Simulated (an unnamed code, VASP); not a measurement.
**One calculation of Ti2Ni, two programs**

Contents of INCAR:

```
PREC = Accurate
ENCUT = 520
EDIFF = 1E-6
ISMEAR = -1
SIGMA = 0.0302
LREAL = F
LASPH = T
NELM = 100
ALGO = Fast
ISIF = 2
LWAVE = F
LCHARG = T
GGA = PE
IVDW = 13
LELF = T
LVHAR = T
NBANDS = 24
```

File KPOINTS:

```
Automatic mesh
0
Gamma
  5 5 5
```

POSCAR

```
Ti2Ni
1.0
    0.0000000000      2.8593070000      2.8593070000
    2.8593070000      0.0000000000      2.8593070000
    2.8593070000      2.8593070000      0.0000000000
Ni Ti
1 2
Direct
    0.0000000000      0.0000000000      0.0000000000
    0.2500000000      0.2500000000      0.2500000000
    0.7500000000      0.7500000000      0.7500000000
```

Input for the unnamed code:

```yaml
crystal:
  lattice:
    - [0.0, 2.859307, 2.859307]
    - [2.859307, 0.0, 2.859307]
    - [2.859307, 2.859307, 0.0]
  atoms:
    - { symbol: Ni, position: [0.0, 0.0, 0.0] }
    - { symbol: Ti, position: [0.25, 0.25, 0.25] }
    - { symbol: Ti, position: [0.75, 0.75, 0.75] }
  symmetry: { tolerance: 0.0003 }
kpoints:
  mp_grid: { grid: [5, 5, 5], shift: [0, 0, 0] }
magnetization:
  spin_polarized: false
scf:
  occupations: { method: fermi_dirac, width: 0.0302 }
hamiltonian:
  pseudopotentials: { kind: paw }
  xc: pbe
  dispersion: d4
basis:
  ecutwfc: 420
output:
  forces: true
  stress: true
  eigenvalues: true
```

The cell was built by a generator and needn't be a form met in nature.

Alike in both runs: task single point; functional PBE; dispersion D4; k mesh 5 × 5 × 5; occupations fermi-dirac, width 0.0302 eV; no spin polarisation.

|  | VASP | unnamed code |
| --- | --- | --- |
| version | VASP 6.6.1 | unnamed code |
| potentials or method | VASP PAW PBE potentials, release 64 (Ni, Ti_sv) | PAW plane waves |
| plane-wave cutoff (eV) | 520 | 420 |
| valence electrons in the cell | 34 | 42 |

|  | VASP | unnamed code | unnamed code less VASP |
| --- | --- | --- | --- |
| gap on the k mesh at the Fermi level (eV) | none | none | - |
| pressure (GPa) | 6.5 | 6.8 | +0.35 |
| dispersion energy (meV/atom) | -257.8 | -257.9 | -0.12 |

A gap of «none» marks a metal or a gap that the smearing closes. The functional is the same, so the differences come from potentials, cutoffs and numerics. The two sets of potentials don't hold the same shells in valence.

Caveats: the k mesh is coarse (spacing up to 0.38 Å⁻¹), so the values aren't converged; pairwise dispersion overbinds metals, which lowers pressure and volume. Spin polarisation is off, so any magnetic state and its effect on volume and gap are missing.

Time and hardware:

|  | unnamed code | VASP |
| --- | --- | --- |
| wall time | 1.4 s | not given |
| run on | 1 thread | 1 core |
| processor | Intel Xeon Platinum 8259CL (Skylake/Cascade Lake) | AMD EPYC 9R45 (Zen 5) |
| launch command | `dft run input.yaml --threads 1 --pin off --max-ram 2560MiB --backend cpu --events-out ev --progress --plain --runs-dir out` | `mpirun -np 1 vasp_std > vasp.out` |

Each run was timed once on a shared host, so it is rough. A run may also have computed things that aren't shown. The unnamed code was a development build.
